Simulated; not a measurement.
The numbers come from plane-wave PAW DFT: PBE, no spin polarisation, 420 eV, 9×9×5 Γ-centred k points, gaussian occupations (width 0.075 eV). Nothing was relaxed.

Computed maps in the lattice plane spanned by a (left to right, 4.34 Å, 13 points from zero) and b (bottom to top, 4.34 Å, 13 points from zero), 60° apart, at height 0.250 along c. The fields are smooth PAW ones with compensation charges, not the true ones near nuclei.

Valence density. Digits on a logarithmic scale: 0 up to 0.03 e/Å³, each further digit a factor of 1.6, 9 from 1.3 e/Å³ up:
```
2233456665433
3333458998543
4444458999854
5444558999985
5566556999996
6678766699996
6689986668886
5689998655555
5579999755444
4468999864433
3346788764433
2334566654432
2234556655432
```

Problem. The cell is LaCuGe. Which atoms lie within 0.2 Å of this plane, and where (fractions of a and b)?

Solution. Ge at (0.33, 0.33), Cu at (0.67, 0.67). The whole cell:
```
Ge La Cu
1.0
     2.17028    3.75903    0.00000
    -2.17028    3.75903    0.00000
     0.00000    0.00000    7.98022
Ge La Cu
2 2 2
Direct
  0.33330 0.33340 0.25000
  0.66660 0.66670 0.75000
  0.00000 0.00000 0.00000
  0.00000 0.00000 0.50000
  0.33330 0.33340 0.75000
  0.66660 0.66670 0.25000
```

Origin: a known structure type with other elements, at an estimated volume, so it need not be a known compound. Caveats: f levels without a U or exact exchange are poorly placed.

Run time: the run behind this (6 atoms in its input) took 52 s on one thread (processor not recorded). The program was a development build.
